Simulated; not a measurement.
Level of theory: DFT PBE, scalar-relativistic, plane waves, PAW. All cells share a 420 eV cutoff and Γ-centred k meshes spaced at most about 0.3 Å⁻¹ (about 0.25 or finer for metals, 2π included). No spin polarisation.

Each guess is relaxed in cell and atoms at zero pressure, on a coarse mesh first where it starts far from rest and then on a converged one. The steps can't lower the symmetry of the start, but it can rise. Energies are static (0 K, no zero-point motion).

Two unrelaxed guesses for Ti2Te2Se:

A. (collinear spin from parallel moments)

```cif
data_structure
_symmetry_space_group_name_H-M 'P4/mmm'
_symmetry_Int_Tables_number 123
_cell_length_a 4.5175
_cell_length_b 4.5175
_cell_length_c 5.9723
_cell_angle_alpha 90.000
_cell_angle_beta 90.000
_cell_angle_gamma 90.000
_cell_volume 121.88
loop_
_atom_site_label
_atom_site_type_symbol
_atom_site_symmetry_multiplicity
_atom_site_Wyckoff_symbol
_atom_site_fract_x
_atom_site_fract_y
_atom_site_fract_z
_atom_site_occupancy
Ti1 Ti 2 e 0.50000 0.00000 0.50000 1
Te1 Te 2 h 0.50000 0.50000 0.72471 1
Se1 Se 1 a 0.00000 0.00000 0.00000 1
```

B. (collinear spin from parallel moments)

```cif
data_structure
_symmetry_space_group_name_H-M 'Cmmm'
_symmetry_Int_Tables_number 65
_cell_length_a 4.2878
_cell_length_b 15.1461
_cell_length_c 3.8964
_cell_angle_alpha 90.000
_cell_angle_beta 90.000
_cell_angle_gamma 90.000
_cell_volume 253.04
loop_
_atom_site_label
_atom_site_type_symbol
_atom_site_symmetry_multiplicity
_atom_site_Wyckoff_symbol
_atom_site_fract_x
_atom_site_fract_y
_atom_site_fract_z
_atom_site_occupancy
Ti1 Ti 4 i 0.00000 0.20101 0.00000 1
Te1 Te 4 j 0.00000 0.35866 0.50000 1
Se1 Se 2 a 0.00000 0.00000 0.00000 1
```

**Question.** Do they relax into the same structure? If not, which is lower?

**Answer.** No. B ends lower, by 0.60 eV/atom. A: P4/mmm at 24.4 Å³/atom → P4/mmm at 25.3 Å³/atom; B: Cmmm at 25.3 Å³/atom → Cmmm at 23.5 Å³/atom. Counting Se or Te atoms around Ti (for each partner element, those within 1.25 times its shortest distance or 1.15 times the sum of covalent radii, where it is the nearest in units of that sum or under 1.3), the end of A has Ti 4 and the end of B has Ti 7. End of A. Conventional cell: a = 3.810 Å, c = 8.707 Å. Ti has 4 Ti at 2.69 Å and 4 Te at 2.82 Å; Te has 4 Ti at 2.82 Å and 4 Se at 3.52 Å; around Se lie 8 Te at 3.52 Å and 4 Se at 3.81 Å. End of B. Conventional cell: a = 4.773 Å, b = 13.649 Å, c = 3.602 Å. Ti is surrounded by 1 Se at 2.41 Å and 6 Te at 2.84–3.00 Å; Te has 6 Ti at 2.84–3.00 Å, 2 Te at 3.39 Å, 2 Te at 3.60 Å and 4 Se at 3.72 Å; around Se lie 2 Ti at 2.41 Å, 2 Se at 3.60 Å and 8 Te at 3.72 Å.

Ends held by symmetry can be saddle points. Weakly bound directions are ill-defined at this level, which has no dispersion term (P4/mmm), and this can change margins and order among such cells. These runs have no spin–orbit coupling, which can matter for Te.
